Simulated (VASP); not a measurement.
# AlH3 (a cell with a defect) in VASP: single point with PBE

Aim: the single point of AlH3 (a cell with a defect) with PBE.

Program: VASP 6.6.1. These are calculated values, not measurements. Logs are shortened: lines on timing, memory, paths and dates and some standing lists are left out, and cuts for length are marked.

## 1. The structure

The cell holds a defect, 8 atoms: a = 4.521 Å, b = 4.453 Å, c = 4.740 Å, α = 118.61°, β = 116.97°, γ = 60.84°.

The cell was built by a generator and needn't be a form met in nature.

## 2. Single point, PBE

Contents of INCAR:

```
SYSTEM = AlH3
PREC = Accurate
ENCUT = 520
EDIFF = 1E-6
ISMEAR = -1
SIGMA = 0.1
LREAL = .False.
LASPH = .True.
NELM = 100
ALGO = Fast
ISIF = 2
LWAVE = .False.
LCHARG = .False.
GGA = PE
NBANDS = 16
```

Contents of KPOINTS:

```
Automatic mesh
0
Gamma
  5 5 5
  0 0.5 0
```

Contents of POSCAR:

```
AlH3
1.0
    2.3054200000      3.8884080000      0.0450960000
   -2.2379850000      3.8494750000     -0.0286220000
    0.0427120000     -2.5708840000      3.9819810000
Al H
2 6
Direct
    0.9987510000      0.0041080000      0.0047040000
    0.6241570000      0.2476230000      0.7375340000
    0.4923820000      0.4970800000      0.5047660000
    0.8745550000      0.6610970000      0.7677090000
    0.2603020000      0.8723540000      0.7598040000
    0.1364570000      0.3753830000      0.2474380000
    0.7364260000      0.1444600000      0.2654780000
    0.3908100000      0.7249420000      0.2341950000
```

Potentials or basis: VASP PAW PBE potentials, release 64 (Al, H).

On the command line:

```bash
$ cat potpaw_PBE.64/Al/POTCAR potpaw_PBE.64/H/POTCAR > POTCAR
$ mpirun -np 1 vasp_std > vasp.out
```

OUTCAR:

```text
SYSTEM = AlH3
   PREC = Accurate
   ENCUT = 520
   EDIFF = 1E-6
   ISMEAR = -1
   LREAL = .False.
   LASPH = .True.
   NELM = 100
   ISIF = 2
   GGA = PE

 ion  position               nearest neighbor table
   1  0.999  0.004  0.005-   4 1.59   6 1.73   5 1.73   7 1.79   2 1.80   8 1.81   2 3.29
   2  0.624  0.248  0.738-   3 1.65   1 1.80   1 3.29
   3  0.492  0.497  0.505-   2 1.65
   4  0.875  0.661  0.768-   1 1.59
   5  0.260  0.872  0.760-   1 1.73
   6  0.136  0.375  0.247-   1 1.73
   7  0.736  0.144  0.265-   1 1.79
   8  0.391  0.725  0.234-   1 1.81

  LATTYP: Found a triclinic cell.
 ALAT       =     4.4528478365
 B/A-ratio  =     1.0152375109
 C/A-ratio  =     1.0553386151
 COS(alpha) =     0.0041865042
 COS(beta)  =     0.4645970234
 COS(gamma) =     0.4872107565

  Lattice vectors:

 A1 = (   2.2379850000,  -3.8494750000,   0.0286220000)
 A2 = (  -2.3054200000,  -3.8884080000,  -0.0450960000)
 A3 = (   2.1952730000,  -1.2785910000,  -3.9533590000)

Analysis of symmetry for initial positions (statically):
=====================================================================
 Subroutine PRICEL returns:
 Original cell was already a primitive cell.

 Routine SETGRP: Setting up the symmetry group for a
 triclinic supercell.

 Subroutine GETGRP returns: Found  1 space group operations
 (whereof  1 operations were pure point group operations)
 out of a pool of  2 trial point group operations.

The static configuration has the point symmetry C_1 .

Analysis of symmetry for dynamics (positions and initial velocities):
=====================================================================
 Subroutine PRICEL returns:
 Original cell was already a primitive cell.

 Routine SETGRP: Setting up the symmetry group for a
 triclinic supercell.

 Subroutine GETGRP returns: Found  1 space group operations
 (whereof  1 operations were pure point group operations)
 out of a pool of  2 trial point group operations.

The dynamic configuration has the point symmetry C_1 .

 Subroutine INISYM returns: Found  1 space group operations
 (whereof  1 operations are pure point group operations),
 and found     1 'primitive' translations

----------------------------------------------------------------------------------------

                                     Primitive cell

  volume of cell :      70.0684

  direct lattice vectors                    reciprocal lattice vectors
     2.305420000  3.888408000  0.045096000     0.217715282  0.127167118  0.079767546
    -2.237985000  3.849475000 -0.028622000    -0.222632635  0.130989403  0.086958638
     0.042712000 -2.570884000  3.981981000    -0.004065886 -0.000498634  0.250852963

  length of vectors
     4.520698154  4.452847836  4.739983285     0.264450905  0.272553332  0.250886407

  position of ions in fractional coordinates (direct lattice)
     0.998751000  0.004108000  0.004704000
     0.624157000  0.247623000  0.737534000
     0.492382000  0.497080000  0.504766000
     0.874555000  0.661097000  0.767709000
     0.260302000  0.872354000  0.759804000
     0.136457000  0.375383000  0.247438000
     0.736426000  0.144460000  0.265478000
     0.390810000  0.724942000  0.234195000

  ion indices of the primitive-cell ions
   primitive index   ion index
                 1           1
                 2           2
                 3           3
                 4           4
                 5           5
                 6           6
                 7           7
                 8           8

----------------------------------------------------------------------------------------

 KPOINTS: Automatic mesh

Automatic generation of k-mesh.
 Grid dimensions read from file:
 generate k-points for:    5    5    5

 Generating k-lattice:

  Cartesian coordinates                     Fractional coordinates (reciprocal lattice)
     0.043543056  0.025433424  0.015953509     0.200000000  0.000000000  0.000000000
    -0.044526527  0.026197881  0.017391728    -0.000000000  0.200000000  0.000000000
    -0.000813177 -0.000099727  0.050170593     0.000000000 -0.000000000  0.200000000

  Length of vectors
     0.052890181  0.054510666  0.050177281

  Shift w.r.t. Gamma in fractional coordinates (k-lattice)
     0.000000000  0.500000000  0.000000000

 Subroutine IBZKPT returns following result:
 ===========================================

 Found     63 irreducible k-points:

 Following reciprocal coordinates:
            Coordinates               Weight
  0.000000  0.100000 -0.000000      2.000000
  0.200000  0.100000 -0.000000      2.000000
  0.400000  0.100000 -0.000000      2.000000
 -0.400000  0.100000  0.000000      2.000000
 -0.200000  0.100000  0.000000      2.000000
  0.000000  0.300000 -0.000000      2.000000
[... 16 lines left out ...]
 -0.200000  0.300000  0.200000      2.000000
  0.000000  0.500000  0.200000      2.000000
 [... further k-points ...]
   k-points           NKPTS =     63   k-points in BZ     NKDIM =     63   number of bands    NBANDS=     16
   number of dos      NEDOS =    301   number of ions     NIONS =      8
   total plane-waves  NPLWV =  46656
   dimension x,y,z NGX =    36 NGY =   36 NGZ =   36
   dimension x,y,z NGXF=    72 NGYF=   72 NGZF=   72
   ions per type =               2   6
   NGX,Y,Z   is equivalent  to a cutoff of  13.24, 13.44, 12.63 a.u.
   NGXF,Y,Z  is equivalent  to a cutoff of  26.48, 26.88, 25.25 a.u.
 SYSTEM =  AlH3
   PREC   = accura    normal or accurate (medium, high low for compatibility)
   ISTART =      0    job   : 0-new  1-cont  2-samecut
   ICHARG =      2    charge: 1-file 2-atom 10-const
   ISPIN  =      1    spin polarized calculation?
   LNONCOLLINEAR =      F non collinear calculations
   LSORBIT =      F    spin-orbit coupling
   LASPH  =      T    aspherical Exc in radial PAW
   ENCUT  =  520.0 eV  38.22 Ry    6.18 a.u.   8.41  8.28  8.81*2*pi/ulx,y,z
   NELM   =    100;   NELMIN=  2; NELMDL= -5     # of ELM steps
   EDIFF  = 0.1E-05   stopping-criterion for ELM
   LREAL  =      F    real-space projection
   EDIFFG = 0.1E-04   stopping-criterion for IOM
   NSW    =      0    number of steps for IOM
   IBRION =     -1    ionic relax: 0-MD 1-quasi-New 2-CG
   NFREE  =      0    steps in history (QN), initial steepest desc. (CG)
   ISIF   =      2    stress and relaxation
   ISYM   =      2    0-nonsym 1-usesym 2-fastsym
   POTIM  = 0.5000    time-step for ionic-motion
   TEBEG  =    0.0;   TEEND  =   0.0 temperature during run
   PSTRESS=    0.0 pullay stress
   NELECT =      12.0000    total number of electrons
   NUPDOWN=      -1.0000    fix difference up-down
   EMIN   =  10.00;   EMAX   =-10.00  energy-range for DOS
   EFERMI =   0.00;   METHOD = LEGACY
   ISMEAR =    -1;   SIGMA  =   0.10  broadening in eV -4-tet -1-fermi 0-gaus
   EFERMI_NEDOS =   21; number of points for ismear=-14 and -15
   IALGO  =     68    algorithm
   IMIX   =      4    mixing-type and parameters
     AMIX     =   0.40;   BMIX     =  1.00
     AMIX_MAG =   1.60;   BMIX_MAG =  1.00
  volume/ion in A,a.u.               =       8.76        59.11
  Fermi-wavevector in a.u.,A,eV,Ry     =   0.909134  1.718014 11.245552  0.826525
  Thomas-Fermi vector in A             =   2.033143
   LORBIT       =      0    0 simple, 1 ext, 2 COOP (PROOUT), +10 PAW based schemes
   GGA     = PE    functional components
   LHFCALC =     F    Hartree Fock is set to
   AEXX    =    0.0000 exact exchange contribution
   IVDW    =     0    specifies the selected vdW correction
   LEPSILON=     F    determine dielectric tensor
   LRPA    =     F    only Hartree local field effects (RPA)
 non-spin polarized calculation
 RMM-DIIS sequential band-by-band and
  energy-cutoff  :      520.00
  volume of cell :       70.07
 maximum number of plane-waves:      1903
 NGX is ok and might be reduce to    36
   NGX = 17   NGY = 17   NGZ = 17

 number of electron      12.0000000 magnetization

 Free energy of the ion-electron system (eV)
  ---------------------------------------------------
  ext. energy  EPLUGINS =         0.00000000
  ---------------------------------------------------
  free energy    TOTEN  =       -18.58492815 eV

  energy without entropy =      -18.53303827  energy(sigma->0) =      -18.55898321

 E-fermi :   2.1561     XC(G=0):  -8.8467

 val. band max:        2.1463488662   @ k =   0.2000   0.1000   0.2000
 cond. band min:       2.1963110656   @ k =  -0.4000   0.3000   0.0000
 fundamental gap:      0.0499621994
 Fermi energy:         2.1561027668

 k-point     1 :       0.0000    0.1000   -0.0000
  band No.  band energies     occupation
      1      -7.7335      2.00000
      2      -1.6836      2.00000
      3      -0.4602      2.00000
      4      -0.1184      2.00000
      5       0.2484      2.00000
      6       1.5904      1.99304
[... 8 lines left out ...]
     15      10.1438      0.00000
     16      15.5453      0.00000

 k-point     2 :       0.2000    0.1000   -0.0000
  band No.  band energies     occupation
      1      -7.5013      2.00000
      2      -2.4231      2.00000
      3      -0.7825      2.00000
      4      -0.1215      2.00000
      5       0.3357      2.00000
      6       1.6055      1.99191
[... 8 lines left out ...]
     15      11.4690      0.00000
     16      13.1878      0.00000

 k-point     3 :       0.4000    0.1000   -0.0000
  band No.  band energies     occupation
      1      -6.5650      2.00000
      2      -4.2646      2.00000
      3      -0.9338      2.00000
      4      -0.4298      2.00000
      5      -0.1306      2.00000
      6       1.7245      1.97365
[... 8 lines left out ...]
     15      12.6130      0.00000
     16      13.5356      0.00000
[... 362 lines left out ...]
 k-point    23 :      -0.2000    0.3000    0.2000
  band No.  band energies     occupation
      1      -5.8576      2.00000
      2      -4.6083      2.00000
      3      -1.6303      2.00000
      4      -1.1242      2.00000
      5      -0.8112      2.00000
      6       2.0018      1.64786
[... 8 lines left out ...]
     15      13.2569      0.00000
     16      14.5373      0.00000

 k-point    24 :       0.0000    0.5000    0.2000
  band No.  band energies     occupation
      1      -5.8352      2.00000
      2      -4.6576      2.00000
      3      -1.8046      2.00000
      4      -1.2172      2.00000
      5      -0.1049      2.00000
      6       1.5199      1.99655
[... 8 lines left out ...]
     15      12.8192      0.00000
     16      14.1384      0.00000

 [... further k-points ...]

------------------------ aborting loop because EDIFF is reached ----------------------------------------

  FORCE on cell =-STRESS in cart. coord.  units (eV):
  Direction    XX          YY          ZZ          XY          YZ          ZX
  --------------------------------------------------------------------------------------
  -------------------------------------------------------------------------------------
  Total       15.1295528     -0.5335473      8.5498825     -2.8772127     -0.9833667     12.9332129
  in kB      345.9511103    -12.2000490    195.5009089    -65.7901083    -22.4855828    295.7297825
  external PRESSURE =     176.4173234 kB  Pullay stress =       0.0000000 kB

 VOLUME and BASIS-vectors are now :
 -----------------------------------------------------------------------------
  energy-cutoff  :      520.00
  volume of cell :       70.07
      direct lattice vectors                 reciprocal lattice vectors
     2.305420000  3.888408000  0.045096000     0.217715282  0.127167118  0.079767546
    -2.237985000  3.849475000 -0.028622000    -0.222632635  0.130989403  0.086958638
     0.042712000 -2.570884000  3.981981000    -0.004065886 -0.000498634  0.250852963

 POSITION                                       TOTAL-FORCE (eV/Angst)
 -----------------------------------------------------------------------------------
      2.29355      3.88727      0.06365        13.010275     -1.109223     11.127841
      0.91627      1.48408      2.95791       -11.665889      1.308865     -9.113698
      0.04425      2.53038      2.01795        -0.556487      0.303133     -0.550519
      0.56948      3.97181      3.07752         0.076613     -0.772657     -0.946973
     -1.31976      2.41690      3.01230        -0.204497      0.071036     -0.351164
     -0.51494      1.33949      0.98070        -0.252540     -0.146135      0.000799
      1.38581      2.73711      1.08620        -0.084737      0.070827     -0.088529
     -0.71143      3.70819      0.92943        -0.322738      0.274153     -0.077756
 -----------------------------------------------------------------------------------
    total drift:                               -0.000123     -0.000112      0.000047

  FREE ENERGIE OF THE ION-ELECTRON SYSTEM (eV)
  ---------------------------------------------------
  free  energy   TOTEN  =       -18.5849281467 eV

  energy  without entropy=      -18.5330382672  energy(sigma->0) =      -18.55898321
```

Wall time 63 s (1 thread of Intel Xeon Platinum 8259CL at 2.50GHz (Skylake/Cascade Lake), shared host); peak memory 0.22 GiB.

Results:

```yaml
Free_energy: -18.5849 eV
Pressure: 17.6 GPa
Largest_force: 17.156 eV/Å
Band_gap_on_the_k_mesh: none (metal or under the smearing width)
```

Forces on the atoms (eV/Å):
```
Al   13.010  -1.109  11.128
Al  -11.666   1.309  -9.114
H    -0.556   0.303  -0.551
H     0.077  -0.773  -0.947
H    -0.204   0.071  -0.351
H    -0.253  -0.146   0.001
H    -0.085   0.071  -0.089
H    -0.323   0.274  -0.078
```

Levels at points of the mesh, in eV from the Fermi level:
| k point | band 3 | band 4 | band 5 | band 6 | band 7 | band 8 | band 9 | band 10 |
| --- | --- | --- | --- | --- | --- | --- | --- | --- |
| (0.00, 0.50, 0.00) | -2.97 | -2.69 | -1.61 | -1.08 | -0.50 | 1.23 | 4.46 | 5.54 |

Caveat: so large a pressure means that the cell lies far from this level's equilibrium, or that cutoff or potentials fall short.
